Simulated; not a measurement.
input.yaml

```yaml
crystal:
  lattice:
    - [4.9553948694, 0.0, 0.0]
    - [0.0, 4.9553948694, 0.0]
    - [0.0, 0.0, 4.9553948694]
  atoms:
    - { symbol: Zn, position: [0.0, 0.0, 0.0] }
    - { symbol: Zn, position: [0.5, 0.5, 0.5] }
    - { symbol: Zn, position: [0.25, 0.0, 0.5] }
    - { symbol: Zn, position: [0.75, 0.0, 0.5] }
    - { symbol: Zn, position: [0.5, 0.25, 0.0] }
    - { symbol: Zn, position: [0.5, 0.75, 0.0] }
    - { symbol: Zn, position: [0.0, 0.5, 0.25] }
    - { symbol: Zn, position: [0.0, 0.5, 0.75] }
hamiltonian:
  xc: rpbe
  pseudopotentials:
    kind: paw
    paw:
      Zn: "pseudopotentials/Zn.paw"
basis:
  ecutwfc: 420
  fft_grid_basis: typed
kpoints:
  mp_grid: { grid: [5, 5, 5], shift: [0, 0, 0] }
magnetization:
  spin_polarized: false
scf:
  occupations: { method: fermi_dirac, width: 0.1 }
relax:
  max_steps: 60
  f_tol: 0.01
  cell: {}
```

Output

```
Engine: dft, aarch64-unknown-linux-gnu
Pseudopotentials: kind: paw
Pseudopotential: Zn, paw, valence charge 12, recommended cutoff 420 eV (normal) 
Functional definition: RPBE
  parameter kappa = 0.804
  parameter beta = 0.06672455060314922
  exchange = rpbe_x(kappa = kappa, mu = beta*pi^2/3)
  correlation = pbe_c(beta = beta)
Crystal: 8 atoms, lattice volume = 121.684 Å³
Basis set: ecut = 420 eV, 2373 PW (Γ), exchange–correlation on 72×72×72 points (8 copies of the dense FFT grid, shifted against one another)
Bands: 58, of which v1, the nominal top of the filled ones, is band 48 counted from 1 (47 counted from 0)
Symmetry: 48 space group operations
Space group: Pm-3n (ITA 223), of the structure as read, at distance tolerance 5.0e-5 Å
k-points: 10 of 125
Non-local potential: Zn, projectors of the file, l = 0: 2, l = 1: 2, l = 2: 3, l = 3: 1
PAW form: soft (Blöchl's): semilocal exchange-correlation on the pseudo side does not see the compensation charge
PAW frozen core: Zn, regenerated for the run's functional, and the local potential with it (the file was generated under x = pbe(κ = 0.804, μ = 0.2195149727645171), c = pbe(β = 0.06672455060314922))
PAW one-centre angular grid: Zn, 590 points (default); XC on 64 Gauss nodes
Initial density: superposition of atomic densities (neutral atoms: chi_scale 0, normalization atom), corrected by the library's trained network
Initial wavefunctions: pseudopotential atomic-orbital guess
Functional: x = rpbe, c = pbe(β = 0.06672455060314922)
SCF iter   1: F=—  HF=-26595.188789 eV  |F-HF|=—  |Δ(HF+E_count)|=         —  Δρ=5.89e-3  dr2=2.00e-2  ethr=1.77e-3  ⟨swp⟩=7.8  Hψ=2324  notcnv=0  defer=2
SCF iter   2: F=—  HF=-26595.185535 eV  |F-HF|=—  |Δ(HF+E_count)|=   3.25e-3  Δρ=1.33e-3  dr2=2.75e-3  ethr=2.09e-5  ⟨swp⟩=2.0  Hψ=1145  notcnv=0  defer=5
SCF iter   3: F=—  HF=-26595.184294 eV  |F-HF|=—  |Δ(HF+E_count)|=   1.24e-3  Δρ=1.27e-3  dr2=1.61e-3  ethr=2.86e-6  ⟨swp⟩=2.0  Hψ=997  notcnv=0  defer=5
SCF iter   4: F=—  HF=-26595.184096 eV  |F-HF|=—  |Δ(HF+E_count)|=   1.98e-4  Δρ=2.69e-4  dr2=1.14e-4  ethr=1.67e-6  ⟨swp⟩=2.0  Hψ=664  notcnv=0  defer=5
SCF iter   5: F=—  HF=-26595.184088 eV  |F-HF|=—  |Δ(HF+E_count)|=   7.81e-6  Δρ=1.96e-4  dr2=2.96e-5  ethr=1.19e-7  ⟨swp⟩=2.0  Hψ=1042  notcnv=0  defer=5
SCF iter   6: F=—  HF=-26595.184016 eV  |F-HF|=—  |Δ(HF+E_count)|=   7.26e-5  Δρ=2.45e-5  dr2=4.65e-7  ethr=3.09e-8  ⟨swp⟩=2.0  Hψ=1039  notcnv=0  defer=5
SCF iter   7: F=—  HF=-26595.184017 eV  |F-HF|=—  |Δ(HF+E_count)|=   1.06e-6  Δρ=1.28e-5  dr2=1.22e-7  ethr=1.04e-10  ⟨swp⟩=4.9  Hψ=2326  notcnv=0
SCF iter   8: F=-26595.184017 eV  HF=-26595.184017 eV  |F-HF|=5.86e-10  |Δ(HF+E_count)|=   1.15e-7  Δρ=3.98e-6  dr2=1.58e-8  ethr=1.04e-10  ⟨swp⟩=4.3  Hψ=2119  notcnv=0
...
SCF iter   4: F=—  HF=-26595.251027 eV  |F-HF|=—  |Δ(HF+E_count)|=   1.18e-4  Δρ=1.39e-5  dr2=3.36e-8  ethr=1.80e-9  ⟨swp⟩=2.0  Hψ=1064  notcnv=0
SCF iter   5: F=—  HF=-26595.251028 eV  |F-HF|=—  |Δ(HF+E_count)|=   1.00e-6  Δρ=4.12e-6  dr2=5.23e-9  ethr=3.50e-11  ⟨swp⟩=2.0  Hψ=1055  notcnv=0
SCF iter   6: F=—  HF=-26595.251028 eV  |F-HF|=—  |Δ(HF+E_count)|=   4.59e-8  Δρ=3.15e-6  dr2=6.68e-9  ethr=5.45e-12  ⟨swp⟩=2.1  Hψ=1076  notcnv=0
SCF iter   7: F=-26595.251028 eV  HF=-26595.251028 eV  |F-HF|=2.11e-10  |Δ(HF+E_count)|=   3.03e-9  Δρ=2.97e-7  dr2=3.27e-11  ethr=1.00e-12  ⟨swp⟩=3.7  Hψ=2819  notcnv=0
SCF 5 converged in 7 iterations: F = -26595.251028 eV  dr2 = 3.27e-11
relax step   5: F+E_penalty+E_count = -26595.25102787 eV  Δ(F+E_penalty+E_count) = -5.816e-3 eV  max|allowed force component| = 4.106e-17 eV/Å  Δτ_max = 0.0000 Å  P = -0.011 GPa  Ω = 128.229 Å³  stress off target by 1.07e-2 GPa  SCF on the basis re-selected at this cell (its energy is not comparable with the rows above)  (7 SCF iters)
basis re-selected at this cell: Δ(F+E_penalty+E_count) = -5.816e-3 eV, ΔP = -0.015 GPa vs the last step (what re-selecting the basis moved, of the pressure what is left beyond the Pulay correction that the steps carried, after the strain that the cell walked since its last selection, with what the two solves' SCF thresholds leave and, on support functions, any second-order correction that the steps lacked; it is no measure of the basis error at this ecutwfc). This SCF's stress stands 1.07e-2 GPa from its target on what of the cell is left free (relax.cell.stress_tol is 5.00e-2 GPa) and its largest allowed force component is 4.11e-17 eV/Å (relax.f_tol is 1.00e-2 eV/Å): within both
SCF converged after 7 iterations
Free energy (F): -26595.251028 eV
Harris-Foulkes:  -26595.251028 eV  (|F-HF|=2.11e-10)
Internal energy: -26595.157510 eV  (E = F + TS)
E sigma→0 (E₀):  -26595.204269 eV
Entropy (-TS):   -0.093518 eV (-11.690 meV/atom)
Fermi energy:    10.412217 eV
--- Per-component energies (eV) ---
  E_band       = 344.048946
  E_kinetic    = 1042.099503
  E_local      = -12563.104185  (includes V_loc(G=0)·N_el)
  E_nonlocal   = 4888.063229
  E_hartree    = 5263.705026
  E_xc         = -1100.897293
  E_vxc        = -412.039642  (∫ρ·V_xc dr)
  E_paw        = -14644.716618  (= ΣΔE_a)
  E_vpaw       = -3138.377298  (= ΣTr[D̂ρ^β])
  E_aug_tail   = -0.002674  (compensation charges beyond the density's cutoff)
  E_ewald      = -9479.712538
  E_core_change = -0.591960  (= ΣΔE_core)
  E_smearing   = -0.093518  (= −TS)
  E_closure    = -0.000000  (closes the sum)
  Σ components = -26595.251028   (vs F -26595.251028, Δ=0.00e0)
--- Forces (eV/Å), atoms counted from 1 ---
  atom   1  Zn     0.00000000    -0.00000000     0.00000000
  atom   2  Zn    -0.00000000     0.00000000     0.00000000
  atom   3  Zn     0.00000000     0.00000000     0.00000000
  atom   4  Zn    -0.00000000    -0.00000000    -0.00000000
  atom   5  Zn     0.00000000     0.00000000    -0.00000000
  atom   6  Zn    -0.00000000    -0.00000000     0.00000000
  atom   7  Zn     0.00000000    -0.00000000    -0.00000000
  atom   8  Zn    -0.00000000     0.00000000    -0.00000000
  max |Σ_I F_I| component: 2.31e-17 eV/Å
--- Stress (GPa, compression-positive) ---
       -0.010671       0.000000      -0.000000
        0.000000      -0.010671       0.000000
       -0.000000       0.000000      -0.010671
  P = ⅓ Tr σ = -0.0107 GPa (-0.107 kbar)
--- Relaxed structure (4 steps of the walk, 4 accepted, 1 SCFs on fresh bases) ---
  F+E_penalty+E_count = -26595.25102787 eV   max|allowed force component| = 4.106e-17 eV/Å   (the final SCF, on the basis selected at the relaxed cell)
  cell:  # Å, volume = 128.2288 Å³
    - [5.042684656334628, -9.629649721936178e-34, 5.135813185032629e-34]
    - [-9.629649721936178e-34, 5.042684656334628, 0.0]
    - [5.135813185032629e-34, 0.0, 5.042684656334628]
  atoms:
    - { symbol: Zn, position: [-3.0691202304449923e-34, 1.2772924624499216e-34, -1.4270858732602138e-35] }
    - { symbol: Zn, position: [0.5, 0.5, 0.5] }
    - { symbol: Zn, position: [0.25, -3.3905940960437695e-34, 0.5] }
    - { symbol: Zn, position: [0.75, -1.5181764609151228e-35, 0.5] }
    - { symbol: Zn, position: [0.5, 0.25, -2.0748411632506662e-35] }
    - { symbol: Zn, position: [0.5, 0.75, 1.4878129316968182e-35] }
    - { symbol: Zn, position: [5.947456285634984e-35, 0.5, 0.25] }
    - { symbol: Zn, position: [1.86862219397636e-35, 0.5, 0.75] }
```

Launched by

```sh
dft run input.yaml --threads 4 --pin off --max-ram 8192MiB --backend cpu --events-out ev --progress --plain --runs-dir out
```

On 4 threads of Arm Neoverse V2 (shared host) this took about 5.6 s of wall time and 21 s of CPU time, with 0.51 GiB at the peak.
